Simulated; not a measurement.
# Ti3H, before and after

The guess for Ti3H was made by a generator: random cell by space group and Wyckoff sites (P6/mmm, No. 191). Its size is a rough estimate.

start.cif

```cif
data_structure
_symmetry_space_group_name_H-M 'P6/mmm'
_symmetry_Int_Tables_number 191
_cell_length_a 4.4282
_cell_length_b 4.4282
_cell_length_c 3.6552
_cell_angle_alpha 90.000
_cell_angle_beta 90.000
_cell_angle_gamma 120.000
_cell_volume 62.07
loop_
_atom_site_label
_atom_site_type_symbol
_atom_site_symmetry_multiplicity
_atom_site_Wyckoff_symbol
_atom_site_fract_x
_atom_site_fract_y
_atom_site_fract_z
_atom_site_occupancy
Ti1 Ti 3 f 0.50000 0.00000 0.00000 1
H1 H 1 b 0.00000 0.00000 0.50000 1
```

The calculation used DFT PBE, scalar-relativistic, plane waves, PAW. Cutoff 420 eV, Gaussian smearing, Γ-centred meshes. Cell and atoms relax first on a coarse mesh and then on a finer one. In between, the cell is made exact in the group found at 0.06 Å. In metals the finer mesh still leaves noise of several meV/atom or more. The steps can't lower the symmetry of their start. No spin polarisation in the relaxation; trial moments died out in a coarse test.

end.cif

```cif
data_structure
_symmetry_space_group_name_H-M 'P6/mmm'
_symmetry_Int_Tables_number 191
_cell_length_a 5.1268
_cell_length_b 5.1268
_cell_length_c 2.6774
_cell_angle_alpha 90.000
_cell_angle_beta 90.000
_cell_angle_gamma 120.000
_cell_volume 60.94
loop_
_atom_site_label
_atom_site_type_symbol
_atom_site_symmetry_multiplicity
_atom_site_Wyckoff_symbol
_atom_site_fract_x
_atom_site_fract_y
_atom_site_fract_z
_atom_site_occupancy
Ti1 Ti 3 f 0.50000 0.00000 0.00000 1
H1 H 1 b 0.00000 0.00000 0.50000 1
```

The symmetry stays P6/mmm (No. 191). The volume per atom shrinks by 1.8 %, from 15.5 to 15.2 Å³. The shortest distance goes from 2.21 Å (Ti–Ti) to 2.56 Å (Ti–Ti). The ratio c/a of the conventional cell changes by a factor of 0.63. The energy falls by about 0.85 eV/atom (the start's value is from the coarse mesh).

For Ti3H, the volume per atom is 15.24 Å³ and the density is 3.94 g/cm³. The formation energy is +0.94 eV/atom and the gap on the 12×12×18 mesh of the 4-atom cell is 0 eV (a metal).

Energies over the elements count from the elements' standard structures at the same level (H₂ as a molecule), with no fitted energy shifts. A positive value: parting into the elements would lower its energy.

The last run used Gaussian smearing of 0.10 eV. With hydrogen, zero-point motion can shift formation energies by some tens of meV/atom. Symmetry constrained the relaxation, so the result can be a saddle point. In all, the 3 runs took 3.5 min on 1 thread of Intel(R) Xeon(R) Processor @ 2.50GHz (Skylake/Cascade Lake), on a shared host. Another cell of Ti3H relaxed alike, in P-6m2, lies 1.02 eV/atom lower, so this cell isn't the stable form at this level.
